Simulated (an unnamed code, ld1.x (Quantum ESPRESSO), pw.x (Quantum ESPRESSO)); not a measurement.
## pw.x on sc Pd: one setting changed

Potential: norm-conserving Troullier–Martins (Kleinman–Bylander form), ld1.x (Quantum ESPRESSO) 7.5, LDA (PW92); core [Kr], reference 4d9 5s1 5p0; waves: 5s (bound): rc 2.30 bohr; 5p (bound, empty): rc 2.65 bohr; 4d (bound): rc 2.20 bohr; local part: all-electron potential smoothed inside 1.80 bohr (lloc = -2); core correction: none.

The reference run (k-mesh 13³, cutoffs 85/340 Ry, Fermi–Dirac 0.01 Ry, mixing_beta 0.4, conv_thr 1e-9, no spin) gives -1.69 GPa at 16.362 Å³/atom, where all-electron LAPW gives 0.29 GPa. This run, with its own iteration cap, changes tot_charge to 3, a wrong or extreme entry chosen on purpose.

```
&control
  calculation='scf', prefix='x', pseudo_dir='./', outdir='./tmp', tstress=.true., disk_io='none'
/
&system
  ibrav=0, nat=1, ntyp=1, ecutwfc=85, ecutrho=340, nbnd=12,
  occupations='smearing', smearing='fd', degauss=0.01, tot_charge=3
/
&electrons
  conv_thr=1e-09, mixing_beta=0.4, electron_maxstep=70
/
ATOMIC_SPECIES
Pd 1.0 Pd.UPF
CELL_PARAMETERS angstrom
  2.53870436 0.00000000 0.00000000
  0.00000000 2.53870436 0.00000000
  0.00000000 0.00000000 2.53870436
ATOMIC_POSITIONS crystal
Pd 0.0000 0.0000 0.0000
K_POINTS automatic
13 13 13 0 0 0
```

```bash
pw.x < Pd.scf.in > Pd.scf.out
```

**Question.** How does the run end?

**Answer.** It converges in 8 iterations; the free energy moves by -31.09 eV/atom and the pressure by -553.67 GPa. The cell is charged against a uniform background, so energy and pressure depend on the zero of the potential and are not those of the crystal.

```
Message from routine setup:
     using ibrav=0 with symmetry is DISCOURAGED, use correct ibrav instead
     lattice parameter (alat)  =       4.7975  a.u.
     unit-cell volume          =     110.4162 (a.u.)^3
     number of electrons       =         7.00
     number of Kohn-Sham states=           12
     kinetic-energy cutoff     =      85.0000  Ry
     charge density cutoff     =     340.0000  Ry
     scf convergence threshold =      1.0E-09
     Exchange-correlation= PW
     number of k points=    84  Fermi-Dirac smearing, width (Ry)=  0.0100
     iteration #  1     ecut=    85.00 Ry     beta= 0.40
     total energy              =     -59.84753840 Ry
     estimated scf accuracy    <       0.43876951 Ry
     iteration #  2     ecut=    85.00 Ry     beta= 0.40
     total energy              =     -59.83552226 Ry
     estimated scf accuracy    <       0.06418723 Ry
     iteration #  3     ecut=    85.00 Ry     beta= 0.40
     total energy              =     -59.84813476 Ry
     estimated scf accuracy    <       0.00092671 Ry
     iteration #  4     ecut=    85.00 Ry     beta= 0.40
     total energy              =     -59.84797879 Ry
     estimated scf accuracy    <       0.00157882 Ry
     iteration #  5     ecut=    85.00 Ry     beta= 0.40
     total energy              =     -59.84821425 Ry
     estimated scf accuracy    <       0.00000589 Ry
     iteration #  6     ecut=    85.00 Ry     beta= 0.40
     total energy              =     -59.84821327 Ry
     estimated scf accuracy    <       0.00000342 Ry
     iteration #  7     ecut=    85.00 Ry     beta= 0.40
     total energy              =     -59.84821400 Ry
     estimated scf accuracy    <       0.00000011 Ry
     iteration #  8     ecut=    85.00 Ry     beta= 0.40
     the Fermi energy is     8.2571 ev
!    total energy              =     -59.84821402 Ry
     estimated scf accuracy    <          9.8E-10 Ry
     smearing contrib. (-TS)   =      -0.01403456 Ry
     The total energy is F=E-TS. E is the sum of the following terms:
     one-electron contribution =      -0.37062383 Ry
     hartree contribution      =       6.39536849 Ry
     xc contribution           =      -6.71721427 Ry
     ewald contribution        =     -59.14170986 Ry
     convergence has been achieved in   8 iterations
          total   stress  (Ry/bohr**3)                   (kbar)     P=    -5553.54
     Message from routine punch:
     Nothing written, as per user request (disk_io='none')
```

The run took about 14 s on one core of a shared host (Neoverse-V1, 32 threads, 247 GiB, load 27).
